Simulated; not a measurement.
# Si18C17: input and output

Input file of the program:

```yaml
crystal:
  lattice:
    - [9.29045427, 0.0, 0.0]
    - [-4.64522713, 8.04576941, 0.0]
    - [0.0, 0.0, 5.00136121]
  atoms:
    - { symbol: Si, position: [0.111111111, 0.888888889, 0.0] }
    - { symbol: Si, position: [0.111111111, 0.222222222, 0.0] }
    - { symbol: Si, position: [0.110622583, 0.555311291, 0.999733996], spin: 0.25 }
    - { symbol: Si, position: [0.444444444, 0.888888889, 0.0] }
    - { symbol: Si, position: [0.444444444, 0.222222222, 0.0] }
    - { symbol: Si, position: [0.444444444, 0.555555556, 0.0] }
    - { symbol: Si, position: [0.777777778, 0.888888889, 0.0] }
    - { symbol: Si, position: [0.778022042, 0.222710751, 0.999733996], spin: 0.25 }
    - { symbol: Si, position: [0.778022042, 0.555311291, 0.999733996], spin: 0.25 }
    - { symbol: Si, position: [0.222222222, 0.777777778, 0.5] }
    - { symbol: Si, position: [0.222222222, 0.111111111, 0.5] }
    - { symbol: Si, position: [0.222222222, 0.444444444, 0.5] }
    - { symbol: Si, position: [0.555555556, 0.777777778, 0.5] }
    - { symbol: Si, position: [0.555555556, 0.111111111, 0.5] }
    - { symbol: Si, position: [0.555555556, 0.444444444, 0.5] }
    - { symbol: Si, position: [0.888888889, 0.777777778, 0.5] }
    - { symbol: Si, position: [0.888888889, 0.111111111, 0.5] }
    - { symbol: Si, position: [0.888888889, 0.444444444, 0.5008297], spin: 0.25 }
    - { symbol: C, position: [0.111111111, 0.888888889, 0.379] }
    - { symbol: C, position: [0.111111111, 0.222222222, 0.379] }
    - { symbol: C, position: [0.111111111, 0.555555556, 0.379] }
    - { symbol: C, position: [0.444444444, 0.888888889, 0.379] }
    - { symbol: C, position: [0.444444444, 0.222222222, 0.379] }
    - { symbol: C, position: [0.444444444, 0.555555556, 0.379] }
    - { symbol: C, position: [0.777777778, 0.888888889, 0.379] }
    - { symbol: C, position: [0.777777778, 0.222222222, 0.379] }
    - { symbol: C, position: [0.777777778, 0.555555556, 0.379] }
    - { symbol: C, position: [0.222222222, 0.777777778, 0.879] }
    - { symbol: C, position: [0.222222222, 0.111111111, 0.879] }
    - { symbol: C, position: [0.222222222, 0.444444444, 0.879] }
    - { symbol: C, position: [0.555555556, 0.777777778, 0.879] }
    - { symbol: C, position: [0.555555556, 0.111111111, 0.879] }
    - { symbol: C, position: [0.555555556, 0.444444444, 0.879] }
    - { symbol: C, position: [0.888888889, 0.777777778, 0.879] }
    - { symbol: C, position: [0.888888889, 0.111111111, 0.879] }
kpoints:
  mp_grid: { grid: [3, 3, 4], shift: [0.0, 0.0, 0.5] }
magnetization:
  spin_polarized: true
scf:
  occupations: { method: fermi_dirac }
  lower_state_search: "off"
  max_iter: 200
hamiltonian:
  pseudopotentials: { kind: paw }
  xc: r2scan
basis:
  ecutwfc: 500
  fft_grid_basis: typed
total_charge: 3
output:
  forces: true
  stress: true
  eigenvalues: true
  bader: true
  populations: true
  elf: true
  write_potential: true
  volumetric_format: npy
  dos:
    e_range: [-12, 8]
    de: 0.05
    projected: { site_lists: { C: [C], Si: [Si] } }
checkpoint:
  read: saved_state
```

The saved state is an earlier solution for the same cell, perhaps on another mesh. The state carries no moments; the state need not be the lowest.

Output (shortened):

```
Pseudopotentials: kind: paw
Pseudopotential: Si, paw, valence charge 4, recommended cutoff 500 eV (meta_gga), Si.paw
Pseudopotential: C, paw, valence charge 4, recommended cutoff 500 eV (meta_gga), C.paw
Functional definition: r2SCAN
  exchange = r2scan_x(k0 = k0, k1 = k1, a1 = a1)
  correlation = r2scan_c
Crystal: 35 atoms, lattice volume = 373.846 Å³
Basis set: ecut = 500 eV, 9451 PW (Γ), exchange–correlation on 288×288×160 points (64 copies of the dense FFT grid, shifted against one another)
Bands: 104, of which v1, the nominal top of the filled ones, is band 69 counted from 1 (68 counted from 0)
Symmetry: 6 space group operations
Space group: P3m1 (ITA 156), of the structure as read, at distance tolerance 7.2e-5 Å
Magnetic group: BNS 156.49 (UNI 1279), of the structure as read, at distance tolerance 7.2e-5 Å
k-points: 8 of 36 (time reversal used)
Initial density: read from a saved state, or passed on in memory by an earlier SCF of this step, an earlier step, the calling program or the single point that the run made first
Starting moments: Σ|m| = 1 μB on 4 of 35 sites; this step starts from the density that it was given
Functional: x = r2scan, c = r2scan; τ floored in thin density (d = 2e-4 eV/Å³)
SCF iter   1: F=-15817.0998 eV  Δρ=1.00e-3  dr2=1.08e-3  dr2_τ=1.23e-2  dr2_m=3.56e-7  M=0.000 μB ∫|m|=0.001 μB
SCF iter   2: F=-15817.1044 eV  Δρ=7.33e-4  dr2=6.00e-4  dr2_τ=2.45e-4  dr2_m=1.91e-7  M=0.000 μB ∫|m|=0.000 μB  κ⁻¹=1.0e0(r=1)
SCF iter   3: F=-15817.1047 eV  Δρ=4.02e-4  dr2=1.85e-4  dr2_τ=6.74e-5  dr2_m=9.73e-8  M=0.000 μB ∫|m|=0.000 μB  κ⁻¹=3.9e-1(r=2)
SCF iter   4: F=-15817.1049 eV  Δρ=2.52e-5  dr2=7.61e-6  dr2_τ=1.66e-7  dr2_m=4.95e-8  M=0.000 μB ∫|m|=0.000 μB  κ⁻¹=8.6e-4(r=3)
SCF iter   5: F=-15817.1047 eV  Δρ=7.03e-6  dr2=1.76e-6  dr2_τ=9.47e-9  dr2_m=2.53e-8  M=0.000 μB ∫|m|=0.000 μB  κ⁻¹=2.8e-4(r=4)
SCF iter   6: F=-15817.1047 eV  Δρ=6.82e-6  dr2=5.86e-7  dr2_τ=7.27e-9  dr2_m=1.30e-8  M=0.000 μB ∫|m|=0.000 μB  κ⁻¹=1.4e-4(r=5)
SCF iter   7: F=-15817.1047 eV  Δρ=3.12e-6  dr2=7.83e-8  dr2_τ=2.32e-9  dr2_m=6.65e-9  M=0.000 μB ∫|m|=0.000 μB  κ⁻¹=4.5e-6(r=6)
SCF iter   8: F=-15817.1047 eV  Δρ=1.24e-6  dr2=1.06e-8  dr2_τ=2.56e-10  dr2_m=3.42e-9  M=0.000 μB ∫|m|=0.000 μB
SCF iter   9: F=-15817.1047 eV  Δρ=5.98e-7  dr2=7.78e-9  dr2_τ=3.57e-11  dr2_m=1.24e-10  M=0.000 μB ∫|m|=0.000 μB
Magnetization: 0.0000 μB (68.5000 up, 68.5000 down)
Absolute magnetization: 0.0000 μB (∫|ρ↑−ρ↓|, with the PAW one-centre terms)
Spin contamination: 0.0000 ħ² per cell (⟨S²⟩ above its minimum at these occupations)
Per-site moments (μB) at R_I (Å): [(-2.166e-7, 0.7786), (-2.166e-7, 0.7786), (-9.376e-8, 0.7792), (-4.466e-8, 0.7786), (-2.166e-7, 0.7786), (-4.466e-8, 0.7786), (-4.466e-8, 0.7786), (-9.376e-8, 0.7792), (-9.376e-8, 0.7792), (-1.824e-8, 0.7786), (-3.298e-7, 0.7786), (-1.824e-8, 0.7786), (-1.966e-7, 0.7786), (-1.824e-8, 0.7786), (-1.824e-8, 0.7786), (-1.824e-8, 0.7786), (-1.824e-8, 0.7786), (6.908e-7, 0.7792), (9.580e-7, 0.7786), (9.580e-7, 0.7786), (-7.061e-7, 0.7786), (8.044e-7, 0.7786), (9.580e-7, 0.7786), (8.044e-7, 0.7786), (8.044e-7, 0.7786), (-7.061e-7, 0.7786), (-7.061e-7, 0.7786), (1.537e-7, 0.7786), (7.470e-7, 0.7786), (1.537e-7, 0.7786), (1.224e-6, 0.7786), (1.537e-7, 0.7786), (1.537e-7, 0.7786), (1.537e-7, 0.7786), (1.537e-7, 0.7786)]
Free energy (F): -15817.1047 eV
Harris-Foulkes:  -15817.1047 eV  (|F-HF|=2.91e-11)
Internal energy: -15816.9462 eV  (E = F + TS)
E sigma→0 (E₀):  -15817.0255 eV
Entropy (-TS):   -0.1585 eV (-4.529 meV/atom)
Fermi energy:    8.8796 eV
--- Per-component energies (eV) ---
  E_band       = 399.1427
  E_kinetic    = 2282.3871
  E_local      = -1920.9268  (includes V_loc(G=0)·N_el)
  E_nonlocal   = 866.8260
  E_hartree    = 620.2500
  E_xc         = -1735.0300
  E_vxc        = -2011.6949  (∫ρ·V_xc dr)
  E_paw        = -11059.2101  (= ΣΔE_a)
  E_vpaw       = -152.2719  (= ΣTr[D̂ρ^β])
  E_aug_tail   = 0.0001  (compensation charges beyond the density's cutoff)
  E_vtau       = 94.3234  (kinetic-family band-sum trace: ∫τ·v_τ [+ j·A + Jᵃ·Aᵃ] dr)
  E_ewald      = -4869.4455
  E_core_change = -1.7969  (= ΣΔE_core)
  E_smearing   = -0.1585  (= −TS)
  E_deformation_potential = 53.0348  (in the stress; not in F)
--- Forces (eV/Å), atoms counted from 1 ---
  atom   1  Si     0.0000     0.4550     0.2958
  atom   2  Si     0.3940    -0.2275     0.2958
  atom   3  Si     1.5207     0.8780     0.3993
  atom   4  Si     0.5870    -0.3389     0.6224
  atom   5  Si    -0.3940    -0.2275     0.2958
  atom   6  Si     0.0000     0.6778     0.6224
  atom   7  Si    -0.5870    -0.3389     0.6224
  atom   8  Si     0.0000    -1.7560     0.3993
  atom   9  Si    -1.5207     0.8780     0.3993
  atom  10  Si     0.0241     0.7261    -0.1013
  atom  11  Si     0.0000     0.0000     0.1384
  atom  12  Si     0.6409    -0.3422    -0.1013
  atom  13  Si     0.0000     0.0000     0.0992
  atom  14  Si    -0.6168    -0.3840    -0.1013
  atom  15  Si    -0.6409    -0.3422    -0.1013
  atom  16  Si    -0.0241     0.7261    -0.1013
  atom  17  Si     0.6168    -0.3840    -0.1013
  atom  18  Si     0.0000     0.0000    -1.3855
  atom  19  C      0.0000    -0.2053    -0.1364
  atom  20  C     -0.1778     0.1026    -0.1364
  atom  21  C     -0.7461    -0.4307     0.2711
  atom  22  C     -0.1109     0.0640    -0.1139
  atom  23  C      0.1778     0.1026    -0.1364
  atom  24  C      0.0000    -0.1280    -0.1139
  atom  25  C      0.1109     0.0640    -0.1139
  atom  26  C      0.0000     0.8615     0.2711
  atom  27  C      0.7461    -0.4307     0.2711
  atom  28  C     -0.6251    -0.6614    -0.3338
  atom  29  C      0.0000     0.0000    -0.0733
  atom  30  C     -0.8854    -0.2107    -0.3338
  atom  31  C      0.0000     0.0000    -0.1837
  atom  32  C      0.2603     0.8721    -0.3338
  atom  33  C      0.8854    -0.2107    -0.3338
  atom  34  C      0.6251    -0.6614    -0.3338
  atom  35  C     -0.2603     0.8721    -0.3338
--- Stress (GPa, compression-positive) ---
        2.1280       0.0000       0.0000
        0.0000       2.1280       0.0000
        0.0000       0.0000       7.6122
  P = ⅓ Tr σ = 3.9561 GPa (39.561 kbar)
--- Löwdin populations: 35 sites ---
  site symbol       q [e]    m [muB]
     0     Si      2.8185     0.0000
     1     Si      2.8185     0.0000
     2     Si      2.9969     0.0000
     3     Si      2.8014     0.0000
     4     Si      2.8185     0.0000
     5     Si      2.8014     0.0000
     6     Si      2.8014     0.0000
     7     Si      2.9969     0.0000
     8     Si      2.9969     0.0000
     9     Si      2.8164     0.0000
    10     Si      2.8157     0.0000
    11     Si      2.8164     0.0000
    12     Si      2.8207     0.0000
    13     Si      2.8164     0.0000
    14     Si      2.8164     0.0000
    15     Si      2.8164     0.0000
    16     Si      2.8164     0.0000
    17     Si      3.0066     0.0000
    18      C      4.9619     0.0000
    19      C      4.9619     0.0000
    20      C      4.9335     0.0000
    21      C      4.9713     0.0000
    22      C      4.9619     0.0000
    23      C      4.9713     0.0000
    24      C      4.9713     0.0000
    25      C      4.9335     0.0000
    26      C      4.9335     0.0000
    27      C      4.9476     0.0000
    28      C      4.9656     0.0000
    29      C      4.9476     0.0000
    30      C      4.9630     0.0000
    31      C      4.9476     0.0000
    32      C      4.9476     0.0000
    33      C      4.9476     0.0000
    34      C      4.9476     0.0000
  spilling = 0.0102 (of n_electrons = 137.0000)
--- Bader charges: 35 sites ---
  site symbol  charge [e]  shift [e]    m [muB]
     0     Si      2.8968     0.0168     0.0000
     1     Si      2.8968     0.0168     0.0000
     2     Si      2.3032     0.0138     0.0000
     3     Si      2.8955     0.0166     0.0000
     4     Si      2.8968     0.0168     0.0000
     5     Si      2.8955     0.0166     0.0000
     6     Si      2.8955     0.0166     0.0000
     7     Si      2.3032     0.0138     0.0000
     8     Si      2.3031     0.0138     0.0000
     9     Si      2.8971     0.0168     0.0000
    10     Si      2.8945     0.0167     0.0000
    11     Si      2.8970     0.0168     0.0000
    12     Si      2.8943     0.0167     0.0000
    13     Si      2.8971     0.0168     0.0000
    14     Si      2.8971     0.0168     0.0000
    15     Si      2.8971     0.0168     0.0000
    16     Si      2.8971     0.0168     0.0000
    17     Si      2.3208     0.0138     0.0000
    18      C     -2.7594     0.0169     0.0000
    19      C     -2.7594     0.0169     0.0000
    20      C     -2.7330     0.0172     0.0000
    21      C     -2.7769     0.0169     0.0000
    22      C     -2.7594     0.0169     0.0000
    23      C     -2.7769     0.0169     0.0000
    24      C     -2.7769     0.0169     0.0000
    25      C     -2.7330     0.0172     0.0000
    26      C     -2.7330     0.0172     0.0000
    27      C     -2.7401     0.0171     0.0000
    28      C     -2.7683     0.0168     0.0000
    29      C     -2.7401     0.0171     0.0000
    30      C     -2.7615     0.0169     0.0000
    31      C     -2.7401     0.0171     0.0000
    32      C     -2.7401     0.0171     0.0000
    33      C     -2.7401     0.0171     0.0000
    34      C     -2.7401     0.0171     0.0000
```

Origin: a cell with a point defect, so it need not be a known compound. Caveats: the k mesh is coarse if the cell is a metal; atoms or cell far from equilibrium; charged cell with a uniform background.

Cost: the run behind this (35 atoms in its input) took 1.9 min (wall time) on 4 threads (processor not recorded). The program was a development build.
